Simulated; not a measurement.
Computed with DFT PBE, scalar-relativistic, plane waves, PAW. All cells share a 420 eV cutoff and Γ-centred k meshes spaced about 0.3 Å⁻¹ or finer (0.25 for metals, 2π included). These runs have no spin polarisation.

These are static total energies at zero pressure.

Two relaxed structures of Mo₅Rh:

A.

```
Mo Rh
1.0
     1.60772   -2.19678    0.00000
     1.60772    2.19678    0.00000
     0.00000    0.00000   13.17483
Mo Rh
5 1
Direct
  0.00000 0.00000 0.32993
  0.50000 0.50000 0.16139
  0.00000 0.00000 0.67007
  0.50000 0.50000 0.83861
  0.50000 0.50000 0.50000
  0.00000 0.00000 0.00000
```

B.

```
Mo Rh
1.0
     3.18400    0.00000    0.00000
     0.00000    3.18400    0.00000
     0.00000    0.00000   18.44205
Mo Rh
10 2
Direct
  0.00000 0.50000 0.11511
  0.50000 0.00000 0.20214
  0.50000 0.00000 0.88489
  0.00000 0.50000 0.79787
  0.50000 0.00000 0.71458
  0.00000 0.50000 0.62671
  0.50000 0.00000 0.54354
  0.00000 0.50000 0.28542
  0.50000 0.00000 0.37329
  0.00000 0.50000 0.45646
  0.50000 0.00000 0.04527
  0.00000 0.50000 0.95473
```

Problem. Which is lower in energy, and by how much?

Solution. B is lower, by 9 meV/atom. A has Mo and Rh ordered on bcc sites, space group Cmmm (No. 65), 15.5 Å³/atom and no gap on its mesh; B has Mo and Rh ordered on bcc sites, space group P4/nmm (No. 129), 15.6 Å³/atom and no gap. Counting all near atoms (those within 1.25 times the shortest distance at each site; a plus sign parts nearer from farther groups; a slash parts the counts of unlike sites), A has Mo 8+6, Rh 8+6 and B has Mo 14/8+6, Rh 14. In A, Mo on a site of symmetry mm2 is surrounded by 8 Mo at 2.72–2.76 Å and 6 Mo at 3.12–3.22 Å; Mo on a second site of symmetry mm2 has 2 Rh at 2.67 Å, 6 Mo at 2.72–2.74 Å, 2 Rh at 3.06 Å and 4 Mo at 3.12–3.22 Å; Rh has 4 Mo at 2.67 Å, 4 Rh at 2.72 Å, 4 Mo at 3.06 Å and 2 Rh at 3.22 Å; 1 more site not described. In B, around Mo on its first site lie 4 Rh at 2.59 Å, 4 Mo at 2.76 Å, 1 Rh at 2.96 Å and 5 Mo at 3.14–3.18 Å; Mo on its second site has 8 Mo at 2.73–2.76 Å, 1 Rh at 2.89 Å and 5 Mo at 3.16–3.18 Å; Rh is surrounded by 4 Mo at 2.59 Å, 4 Rh at 2.80 Å, 2 Mo at 2.89–2.96 Å and 4 Rh at 3.18 Å; 3 more sites not described. Both come from trial cells of a structure search.

The k mesh leaves some 4 meV/atom of noise in the energy of each metallic cell. Trial moments fell under 0.15 μB along the way in Cmmm and P4/nmm; another start might hold them. With atoms moved at random, B came back. A had no clear such test and can be a saddle point.

Wall times, where recorded: PBE single point (2 runs, 6 to 12 atoms), 25 to 52 s each on one thread; PBE cell relaxation (2 runs, 6 to 12 atoms), 3.2 to 4.7 min each on one thread; PBE phonon run, 12 min on 3 threads. They ran on Intel Xeon Platinum 8259CL (Skylake/Cascade Lake). Launch command of the longest: `dft run input.yaml --threads 3 --pin off --max-ram 7680MiB --backend cpu --events-out ev --progress --plain --runs-dir out`. This isn't a like-for-like benchmark. The hosts were shared, and the program was a development build.
